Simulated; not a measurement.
# LaBi: a single-point run

Wanted: a converged single-point run for LaBi, and a check of what comes out. The structure is shown as the input types it.

Computed with an electronic-structure code (density functional or hybrid calculation with the settings of its input, plane waves (as first typed), unless a step's input says otherwise).

3 further runs of the same task are left out: 1 for a known fault of the program, 2 that didn't finish.

## (1) The structure to begin with

Symmetry: Fm-3m, No. 225, cubic system. Conventional cell: a = 6.660 Å, b = 6.660 Å, c = 6.660 Å, α = 90.00°, β = 90.00°, γ = 90.00°. La (site symmetry m-3m) is surrounded by 6 Bi at 3.33 Å. Around Bi (site symmetry m-3m) lie 6 La at 3.33 Å.

As a file:

```
CELL_PARAMETERS angstrom
0.00000 3.32998 3.32998
3.32998 0.00000 3.32998
3.32998 3.32998 0.00000
ATOMIC_POSITIONS crystal
La 0.00000 0.00000 0.00000
Bi 0.50000 0.50000 0.50000
```

## (2) The run

File input.yaml:

```yaml
crystal:
  lattice:
    - [0.0, 3.3299842651, 3.3299842651]
    - [3.3299842651, 0.0, 3.3299842651]
    - [3.3299842651, 3.3299842651, 0.0]
  atoms:
    - { symbol: La, position: [0.0, 0.0, 0.0] }
    - { symbol: Bi, position: [0.5, 0.5, 0.5] }
kpoints:
  mp_grid: { grid: [4, 4, 4] }
hamiltonian:
  xc: r2scan
scf:
  occupations: { method: fermi_dirac, width: 0.02 }
  n_extra_bands: 4
  mixing: { beta: 0.005 }
  max_iter: 84
output:
  forces: true
  stress: true
  eigenvalues: true
```

On the command line:

```
dft run input.yaml --threads 4 --pin off --max-ram 3686MiB --backend cpu --events-out ev --progress --plain --runs-dir out
```

What happens when this is run?

The run converged and reported no error, with warnings (negative dielectric reading). That alone doesn't make the input a sound one.

Look at the input: scf.mixing.beta is 0.005. The risk: mixing too weak. Here it converged all the same; such a setting changes the road, not the converged state.

To check: delete scf.mixing.beta (the default then holds).

Run times: of two timed runs behind this (inputs of 2 atoms), the shorter took 5.3 s of wall time and the longer 8.4 s, on 4 threads (processor not recorded). Of these: r2SCAN single point, 5.3 s. The program was a development build.
